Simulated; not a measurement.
**Is this CsH structure stable?**

It was reached by relaxing an invented guess, and it needn't be the stable form of this composition.

Method: DFT PBE, scalar-relativistic, plane waves, PAW. Settings of the last relaxation (8-atom cell): 420 eV, 6×6×2 k points, Gaussian smearing of 0.02 eV, no spin polarisation.

```cif
data_structure
_symmetry_space_group_name_H-M 'P6_3/mmc'
_symmetry_Int_Tables_number 194
_cell_length_a 4.4875
_cell_length_b 4.4875
_cell_length_c 15.1356
_cell_angle_alpha 90.000
_cell_angle_beta 90.000
_cell_angle_gamma 120.000
_cell_volume 263.96
loop_
_atom_site_label
_atom_site_type_symbol
_atom_site_symmetry_multiplicity
_atom_site_Wyckoff_symbol
_atom_site_fract_x
_atom_site_fract_y
_atom_site_fract_z
_atom_site_occupancy
Cs1 Cs 2 a 0.00000 0.00000 0.00000 1
Cs2 Cs 2 c 0.33333 0.66667 0.25000 1
H1 H 4 f 0.66667 0.33333 0.12431 1
```

Energies over the elements count from the elements' standard structures at the same level (H₂ as a molecule), with no fitted energy shifts.

**Question.** These tests were run: energy against the elements; phonons on a 2×2×1 q mesh; elastic tensor. What do they show?

**Answer.**

| test | result |
| --- | --- |
| energy against the elements | −0.155 eV/atom |
| phonons on a 2×2×1 q mesh | no imaginary mode on the mesh |
| elastic tensor | least eigenvalue 6 GPa |

It fails none of these tests. Whether a mixture of other phases lies lower isn't tested here.

With hydrogen, zero-point motion can shift formation energies by some tens of meV/atom. The run for the phonons used a 6×6×2 k mesh. The run for the elastic tensor used a 6×6×2 k mesh.

Wall time of the runs, where recorded: PBE single point (8 atoms), 5.9 s; PBE cell relaxation (2 runs, 8 atoms), 17 to 77 s each; PBE elastic-constant run (8 atoms), 3.7 min; PBE phonon run, 8.5 min. They ran on one thread of Intel Xeon Platinum 8259CL (Skylake/Cascade Lake). Launch command: `dft run input.yaml --threads 1 --pin off --max-ram 2048MiB --backend cpu --events-out ev --progress --plain --runs-dir out`. Each time covers all that its run computed. The hosts were shared with other jobs. The program was a development build.
